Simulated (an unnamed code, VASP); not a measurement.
GaP in VASP and in the unnamed code

Contents of INCAR:

```
SYSTEM = GaP
  ALGO = Fast
  EDIFF = 1E-6
  ENCUT = 520
  GGA = PE
  ISIF = 2
  ISMEAR = -1
  LASPH = .True.
  LCHARG = .True.
  LELF = .True.
  LREAL = .False.
  LVHAR = .True.
  LWAVE = .False.
  NBANDS = 26
  NELM = 100
  PREC = Accurate
  SIGMA = 0.02
```

File KPOINTS:

```
k-points
0
Gamma
  12 12 4
  0 0 0
```

POSCAR

```
GaP
1.0
    3.8421141776      0.0000000000      0.0000000000
   -1.9210570888      3.3273684821      0.0000000000
    0.0000000000      0.0000000000      6.1785624183
Ga P
2 2
Direct
    0.3333333333      0.6666666667     -0.0011416224
    0.6666666667      0.3333333333      0.4988583776
    0.3333333333      0.6666666667      0.3761416224
    0.6666666667      0.3333333333      0.8761416224
```

Input for the unnamed code:

```yaml
crystal:
  lattice:
    - [3.8421141776, 0.0, 0.0]
    - [-1.9210570888, 3.3273684821, 0.0]
    - [0.0, 0.0, 6.1785624183]
  atoms:
    - { symbol: Ga, position: [0.3333333333, 0.6666666667, -0.0011416224] }
    - { symbol: Ga, position: [0.6666666667, 0.3333333333, 0.4988583776] }
    - { symbol: P, position: [0.3333333333, 0.6666666667, 0.3761416224] }
    - { symbol: P, position: [0.6666666667, 0.3333333333, 0.8761416224] }
kpoints:
  mp_grid: { grid: [12, 12, 4] }
  band_path:
    path:
      - [0.0, 0.0, 0.0]
      - [0.5, 0.0, 0.0]
      - [0.3333333333, 0.3333333333, 0.0]
      - [0.0, 0.0, 0.5]
      - [0.5, 0.0, 0.5]
      - [0.3333333333, 0.3333333333, 0.5]
    npoints: 1
hamiltonian:
  xc: pbe
scf:
  occupations: { method: fermi_dirac, width: 0.02 }
  n_extra_bands: 5
output:
  forces: true
  stress: true
  eigenvalues: true
```

Change from the starting cell: uniaxial_z strain -2.5%.

Alike in both runs: task single point; functional PBE; k mesh 12 × 12 × 4; occupations fermi-dirac, width 0.02 eV; no spin polarisation.

|  | VASP | unnamed code |
| --- | --- | --- |
| version | VASP 6.6.1 | unnamed code |
| potentials or method | VASP PAW PBE potentials, release 64 (Ga_d, P) | plane waves, PAW |
| plane-wave cutoff (eV) | 520 | 420 |
| valence electrons in the cell | 36 | 36 |

VASP gave:

```
gap on the k mesh at the Fermi level (eV)       : 1.19
pressure (GPa)                                  : 4.8
largest component of the traceless stress (GPa) : 2.65
rms of the force components (eV/Å)              : 0.011
```

Problem. Estimate the unnamed code's values.

Solution. gap on the k mesh at the Fermi level (eV): 1.19; pressure (GPa): 4.8; largest component of the traceless stress (GPa): 2.65; rms of the force components (eV/Å): 0.012.

Atom by atom the forces differ by 0.001 eV/Å (rms over components).

A k mesh can miss the band edges.

Cost of the runs:

- unnamed code: 7 s of wall time on 2 threads of an Intel Xeon Platinum 8375C (Ice Lake), started by `dft run input.yaml --threads 2 --pin off --max-ram 2211MiB --backend cpu --events-out ev --progress --plain --runs-dir out`.

Each time is that of a single run on a shared host, so it is rough. A time includes anything else that the run computed. The unnamed code was a development build. These times show the scale of the cost.
